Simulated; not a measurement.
Charge transition levels of N started on an O site in rutile TiO2

Supercell of 72 atoms (a = 9.183 Å, b = 9.183 Å, c = 8.817 Å, α = 90.00°, β = 90.00°, γ = 90.00°), the single k point (¼, ¼, ¼) without its symmetry partners, the program with PAW and plane waves, without spin–orbit coupling. Each charge state was relaxed with PBEsol; where several starts ran, each row takes the lowest. The valence top and gap of the host come from its small cell on a dense mesh, with the band extrema sought between the mesh points, lined up by the mean potential. Energies hold the monopole and alignment terms (assumed dielectric constant 100) and put the Fermi level at the host's valence top.

PBEsol (host gap 1.87 eV):

```csv
charge,energy less that of q = 0 (eV),moment (μB),nearest atoms to the placed atom or the middle of the vacant sites (Å)
0,0.000,1.0,"Ti 1.98, Ti 1.99, Ti 1.99, O 2.59, O 2.76, O 2.76"
−1,0.274,0 (no spin),"Ti 1.88, Ti 1.89, Ti 1.89, O 2.56, O 2.79, O 2.79"
```

Question: Where do the PBEsol transition levels lie? A level (q/q′) is [E(q′) − E(q)]/(q − q′).

Answer: Among the charges computed, from the valence top: (0/−1) at 0.27 eV.

A level within a few tenths of an eV of an edge may be shallow, or near the edge only because that functional's gap is too small. A cell of this size at one k point can't place a shallow carrier.

Semilocal functionals tend to spread a hole or an electron that a hybrid traps.

Nitrogen acts as an acceptor here, with its (0/−1) level low in the gap: of the two charge states computed, the negative one is favoured once the Fermi level rises above 0.27 eV. Nitrogen brings one valence electron fewer than the oxygen it replaces, which accounts for the moment of 1.0 μB in the neutral state. The hole probably has mainly N 2p character, since these orbitals lie above O 2p owing to nitrogen's lower electronegativity.

Adding the electron draws the three listed Ti neighbours inward, from 1.98–1.99 to 1.88–1.89 Å, while the O distances change little and not all in the same direction. This suggests stronger Coulomb attraction between a more nitride-like N and the Ti cations, perhaps helped by π donation into empty Ti 3d orbitals. In rutile made n-type by native donors, such an acceptor would take up electrons rather than supply free holes. How readily nitrogen enters the oxygen site, rather than an interstitial one, can't be judged from these energy differences.

Wall time of the runs, where recorded: PBEsol single point (5 runs, 2 to 72 atoms), 1.5 to 23 s each on 7 to 8 threads, plus one NVIDIA GB300 GPU for 2 of the runs; PBEsol relaxation (2 runs, 72 atoms), 5.9 to 8.3 s each on one NVIDIA GB200 GPU, with 8 threads. They ran on 7 to 8 threads of Arm Neoverse V2 (where recorded), plus one NVIDIA GB200 or GB300 GPU for 4 of the runs. This isn't a like-for-like benchmark. Some machines were shared, so the times are rough. The program was a development build.
